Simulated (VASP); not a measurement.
# Ti3Pt (P4/mmm) in VASP: single point with PBE

Aim: the single point of Ti3Pt with PBE.

Program: VASP 6.6.1. These are calculated values, not measurements. Logs are shortened: lines on timing, memory, paths and dates and some standing lists are left out, and cuts for length are marked.

**1. The crystal as given**

It takes space group P4/mmm (No. 123, tetragonal). Conventional cell: a = 3.159 Å, b = 3.159 Å, c = 6.557 Å, α = 90.00°, β = 90.00°, γ = 90.00°. Ti (site symmetry 4mm) has 4 Pt at 2.74 Å and 4 Ti at 2.80 Å as nearest neighbours. Ti (site symmetry 4/mmm) is surrounded by 12 Ti at 2.80 to 3.16 Å. Around Pt (site symmetry 4/mmm) lie 8 Ti at 2.74 Å.

The cell was built by a generator and needn't be a form met in nature.

**2. Single point, PBE**

Contents of INCAR:

```
SYSTEM = Ti3Pt
PREC = Accurate
ENCUT = 520
EDIFF = 1E-7
ISMEAR = 0
SIGMA = 0.1
LREAL = .False.
LASPH = .True.
NELM = 100
ALGO = Fast
ISIF = 2
LWAVE = .False.
LCHARG = .True.
GGA = PE
LELF = .True.
LVHAR = .True.
NBANDS = 31
```

Contents of KPOINTS:

```
regular mesh
0
Gamma
  14 14 8
  0 0 0
```

Contents of POSCAR:

```
Ti3Pt
1.0
    3.1585724539      0.0000000000      0.0000000000
    0.0000000000      3.1585724539      0.0000000000
    0.0000000000      0.0000000000      6.5572488757
Ti Pt
3 1
Direct
    0.5000000000      0.5000000000      0.7574477299
    0.0000000000      0.0000000000      0.5000000000
    0.5000000000      0.5000000000      0.2425522701
    0.0000000000      0.0000000000      0.0000000000
```

Potentials or basis: VASP PAW PBE potentials, release 64 (Ti_sv, Pt).

Started as:

```bash
> cat potpaw_PBE.64/Ti_sv/POTCAR potpaw_PBE.64/Pt/POTCAR > POTCAR
> mpirun -np 1 vasp_std > vasp.out
```

OUTCAR:

```text
SYSTEM = Ti3Pt
   PREC = Accurate
   ENCUT = 520
   EDIFF = 1E-7
   ISMEAR = 0
   LREAL = .False.
   LASPH = .True.
   NELM = 100
   ISIF = 2
   GGA = PE

 ion  position               nearest neighbor table
   1  0.500  0.500  0.757-   4 2.74   4 2.74   4 2.74   4 2.74   2 2.80   2 2.80   2 2.80   2 2.80

   2  0.000  0.000  0.500-   1 2.80   3 2.80   1 2.80   3 2.80   1 2.80   3 2.80   1 2.80   3 2.80

   3  0.500  0.500  0.243-   4 2.74   4 2.74   4 2.74   4 2.74   2 2.80   2 2.80   2 2.80   2 2.80

   4  0.000  0.000  0.000-   1 2.74   3 2.74   1 2.74   3 2.74   1 2.74   3 2.74   1 2.74   3 2.74

  LATTYP: Found a simple tetragonal cell.
 ALAT       =     3.1585724539
 C/A-ratio  =     2.0760166092

  Lattice vectors:

 A1 = (   3.1585724539,   0.0000000000,   0.0000000000)
 A2 = (   0.0000000000,   3.1585724539,   0.0000000000)
 A3 = (   0.0000000000,   0.0000000000,   6.5572488757)

Analysis of symmetry for initial positions (statically):
=====================================================================
 Subroutine PRICEL returns:
 Original cell was already a primitive cell.

 Routine SETGRP: Setting up the symmetry group for a
 simple tetragonal supercell.

 Subroutine GETGRP returns: Found 16 space group operations
 (whereof 16 operations were pure point group operations)
 out of a pool of 16 trial point group operations.

The static configuration has the point symmetry D_4h.

Analysis of symmetry for dynamics (positions and initial velocities):
=====================================================================
 Subroutine PRICEL returns:
 Original cell was already a primitive cell.

 Routine SETGRP: Setting up the symmetry group for a
 simple tetragonal supercell.

 Subroutine GETGRP returns: Found 16 space group operations
 (whereof 16 operations were pure point group operations)
 out of a pool of 16 trial point group operations.

The dynamic configuration has the point symmetry D_4h.

 Subroutine INISYM returns: Found 16 space group operations
 (whereof 16 operations are pure point group operations),
 and found     1 'primitive' translations

----------------------------------------------------------------------------------------

                                     Primitive cell

  volume of cell :      65.4189

  direct lattice vectors                    reciprocal lattice vectors
     3.158572454  0.000000000  0.000000000     0.316598721  0.000000000  0.000000000
     0.000000000  3.158572454  0.000000000     0.000000000  0.316598721  0.000000000
     0.000000000  0.000000000  6.557248876     0.000000000  0.000000000  0.152502981

  length of vectors
     3.158572454  3.158572454  6.557248876     0.316598721  0.316598721  0.152502981

  position of ions in fractional coordinates (direct lattice)
     0.500000000  0.500000000  0.757447730
     0.000000000  0.000000000  0.500000000
     0.500000000  0.500000000  0.242552270
     0.000000000  0.000000000  0.000000000

  ion indices of the primitive-cell ions
   primitive index   ion index
                 1           1
                 2           2
                 3           3
                 4           4

----------------------------------------------------------------------------------------

 KPOINTS: regular mesh

Automatic generation of k-mesh.
 Grid dimensions read from file:
 generate k-points for:   14   14    8

 Generating k-lattice:

  Cartesian coordinates                     Fractional coordinates (reciprocal lattice)
     0.022614194  0.000000000  0.000000000     0.071428571  0.000000000  0.000000000
     0.000000000  0.022614194  0.000000000     0.000000000  0.071428571  0.000000000
     0.000000000  0.000000000  0.019062873     0.000000000  0.000000000  0.125000000

  Length of vectors
     0.022614194  0.022614194  0.019062873

  Shift w.r.t. Gamma in fractional coordinates (k-lattice)
     0.000000000  0.000000000  0.000000000

 Subroutine IBZKPT returns following result:
 ===========================================

 Found    180 irreducible k-points:

 Following reciprocal coordinates:
            Coordinates               Weight
  0.000000  0.000000  0.000000      1.000000
  0.071429  0.000000  0.000000      4.000000
  0.142857  0.000000  0.000000      4.000000
  0.214286  0.000000  0.000000      4.000000
  0.285714  0.000000  0.000000      4.000000
  0.357143  0.000000  0.000000      4.000000
[... 16 lines left out ...]
  0.285714  0.214286  0.000000      8.000000
  0.357143  0.214286  0.000000      8.000000
 [... further k-points ...]
   k-points           NKPTS =    180   k-points in BZ     NKDIM =    180   number of bands    NBANDS=     31
   number of dos      NEDOS =    301   number of ions     NIONS =      4
   total plane-waves  NPLWV =  28800
   dimension x,y,z NGX =    24 NGY =   24 NGZ =   50
   dimension x,y,z NGXF=    48 NGYF=   48 NGZF=  100
   ions per type =               3   1
   NGX,Y,Z   is equivalent  to a cutoff of  12.63, 12.63, 12.68 a.u.
   NGXF,Y,Z  is equivalent  to a cutoff of  25.26, 25.26, 25.35 a.u.
 SYSTEM =  Ti3Pt
   PREC   = accura    normal or accurate (medium, high low for compatibility)
   ISTART =      0    job   : 0-new  1-cont  2-samecut
   ICHARG =      2    charge: 1-file 2-atom 10-const
   ISPIN  =      1    spin polarized calculation?
   LNONCOLLINEAR =      F non collinear calculations
   LSORBIT =      F    spin-orbit coupling
   LASPH  =      T    aspherical Exc in radial PAW
   ENCUT  =  520.0 eV  38.22 Ry    6.18 a.u.   5.87  5.87 12.19*2*pi/ulx,y,z
   NELM   =    100;   NELMIN=  2; NELMDL= -5     # of ELM steps
   EDIFF  = 0.1E-06   stopping-criterion for ELM
   LREAL  =      F    real-space projection
   EDIFFG = 0.1E-05   stopping-criterion for IOM
   NSW    =      0    number of steps for IOM
   IBRION =     -1    ionic relax: 0-MD 1-quasi-New 2-CG
   NFREE  =      0    steps in history (QN), initial steepest desc. (CG)
   ISIF   =      2    stress and relaxation
   ISYM   =      2    0-nonsym 1-usesym 2-fastsym
   POTIM  = 0.5000    time-step for ionic-motion
   TEBEG  =    0.0;   TEEND  =   0.0 temperature during run
   PSTRESS=    0.0 pullay stress
   NELECT =      46.0000    total number of electrons
   NUPDOWN=      -1.0000    fix difference up-down
   EMIN   =  10.00;   EMAX   =-10.00  energy-range for DOS
   EFERMI =   0.00;   METHOD = LEGACY
   ISMEAR =     0;   SIGMA  =   0.10  broadening in eV -4-tet -1-fermi 0-gaus
   EFERMI_NEDOS =   21; number of points for ismear=-14 and -15
   IALGO  =     68    algorithm
   IMIX   =      4    mixing-type and parameters
     AMIX     =   0.40;   BMIX     =  1.00
     AMIX_MAG =   1.60;   BMIX_MAG =  1.00
  volume/ion in A,a.u.               =      16.35       110.37
  Fermi-wavevector in a.u.,A,eV,Ry     =   1.455771  2.751008 28.834398  2.119268
  Thomas-Fermi vector in A             =   2.572767
   LORBIT       =      0    0 simple, 1 ext, 2 COOP (PROOUT), +10 PAW based schemes
   GGA     = PE    functional components
   LHFCALC =     F    Hartree Fock is set to
   AEXX    =    0.0000 exact exchange contribution
   IVDW    =     0    specifies the selected vdW correction
   LEPSILON=     F    determine dielectric tensor
   LRPA    =     F    only Hartree local field effects (RPA)
 non-spin polarized calculation
 RMM-DIIS sequential band-by-band and
 Gauss-broadening in eV      SIGMA  =   0.10
  energy-cutoff  :      520.00
  volume of cell :       65.42
 maximum number of plane-waves:      1792
 NGX is ok and might be reduce to    24
   NGX = 11   NGY = 11   NGZ = 25

 number of electron      45.9999989 magnetization

 Free energy of the ion-electron system (eV)
  ---------------------------------------------------
  ext. energy  EPLUGINS =         0.00000000
  ---------------------------------------------------
  free energy    TOTEN  =       -31.66035318 eV

  energy without entropy =      -31.64118337  energy(sigma->0) =      -31.65076827

 E-fermi :   9.2714     XC(G=0): -12.0932

 val. band max:        9.2712355887   @ k =   0.2857   0.1429   0.1250
 cond. band min:       9.2730295829   @ k =   0.2857   0.1429   0.2500
 fundamental gap:      0.0017939942
 Fermi energy:         9.2714097569

 k-point     1 :       0.0000    0.0000    0.0000
  band No.  band energies     occupation
      1     -47.5870      2.00000
      2     -47.5619      2.00000
      3     -47.0498      2.00000
      4     -23.9063      2.00000
      5     -23.8543      2.00000
      6     -23.7806      2.00000
[... 23 lines left out ...]
     30      11.4018      0.00000
     31      12.1496      0.00000

 k-point     2 :       0.0714    0.0000    0.0000
  band No.  band energies     occupation
      1     -47.5856      2.00000
      2     -47.5612      2.00000
      3     -47.0497      2.00000
      4     -23.9115      2.00000
      5     -23.8544      2.00000
      6     -23.7846      2.00000
[... 23 lines left out ...]
     30      11.4966      0.00000
     31      12.1454      0.00000

 k-point     3 :       0.1429    0.0000    0.0000
  band No.  band energies     occupation
      1     -47.5814      2.00000
      2     -47.5591      2.00000
      3     -47.0496      2.00000
      4     -23.9255      2.00000
      5     -23.8585      2.00000
      6     -23.7970      2.00000
[... 23 lines left out ...]
     30      11.9499      0.00000
     31      12.1477      0.00000

 k-point     4 :       0.2143    0.0000    0.0000
  band No.  band energies     occupation
      1     -47.5755      2.00000
      2     -47.5562      2.00000
      3     -47.0495      2.00000
      4     -23.9447      2.00000
      5     -23.8780      2.00000
      6     -23.8177      2.00000
[... 635 lines left out ...]
     30      11.7303      0.00000
     31      11.7325      0.00000

 k-point    23 :       0.2857    0.2143    0.0000
  band No.  band energies     occupation
      1     -47.5608      2.00000
      2     -47.5472      2.00000
      3     -47.0457      2.00000
      4     -23.9411      2.00000
      5     -23.8864      2.00000
      6     -23.8788      2.00000
[... 23 lines left out ...]
     30      11.6328      0.00000
     31      11.9881      0.00000

 k-point    24 :       0.3571    0.2143    0.0000
  band No.  band energies     occupation
      1     -47.5559      2.00000
      2     -47.5443      2.00000
      3     -47.0445      2.00000
      4     -23.9520      2.00000
      5     -23.9165      2.00000
      6     -23.9031      2.00000
[... 23 lines left out ...]
     30      11.5825      0.00000
     31      12.2545      0.00000

 [... further k-points ...]

------------------------ aborting loop because EDIFF is reached ----------------------------------------

  FORCE on cell =-STRESS in cart. coord.  units (eV):
  Direction    XX          YY          ZZ          XY          YZ          ZX
  --------------------------------------------------------------------------------------
  -------------------------------------------------------------------------------------
  Total       -0.1033152     -0.1033152     -0.0921447      0.0000000      0.0000000      0.0000000
  in kB       -2.5302961     -2.5302961     -2.2567198      0.0000000      0.0000000      0.0000000
  external PRESSURE =      -2.4391040 kB  Pullay stress =       0.0000000 kB

 VOLUME and BASIS-vectors are now :
 -----------------------------------------------------------------------------
  energy-cutoff  :      520.00
  volume of cell :       65.42
      direct lattice vectors                 reciprocal lattice vectors
     3.158572454  0.000000000  0.000000000     0.316598721  0.000000000  0.000000000
     0.000000000  3.158572454  0.000000000     0.000000000  0.316598721  0.000000000
     0.000000000  0.000000000  6.557248876     0.000000000  0.000000000  0.152502981

 POSITION                                       TOTAL-FORCE (eV/Angst)
 -----------------------------------------------------------------------------------
      1.57929      1.57929      4.96677         0.000000      0.000000      0.001550
      0.00000      0.00000      3.27862        -0.000000     -0.000000      0.000000
      1.57929      1.57929      1.59048        -0.000000      0.000000     -0.001550
      0.00000      0.00000      0.00000        -0.000000     -0.000000      0.000000
 -----------------------------------------------------------------------------------
    total drift:                                0.000000     -0.000000      0.000000

  FREE ENERGIE OF THE ION-ELECTRON SYSTEM (eV)
  ---------------------------------------------------
  free  energy   TOTEN  =       -31.6603531803 eV

  energy  without entropy=      -31.6411833652  energy(sigma->0) =      -31.65076827
```

Run time: 8 min. Hardware: 1 thread of Intel Xeon 6975P-C (Granite Rapids), shared host; peak memory 0.41 GiB.

What came out:

```yaml
Free_energy: -31.6604 eV
Pressure: -0.2 GPa
Band_gap_on_the_k_mesh: none (metal or under the smearing width)
```

Spin-orbit coupling is left out, which matters for the levels of Pt.
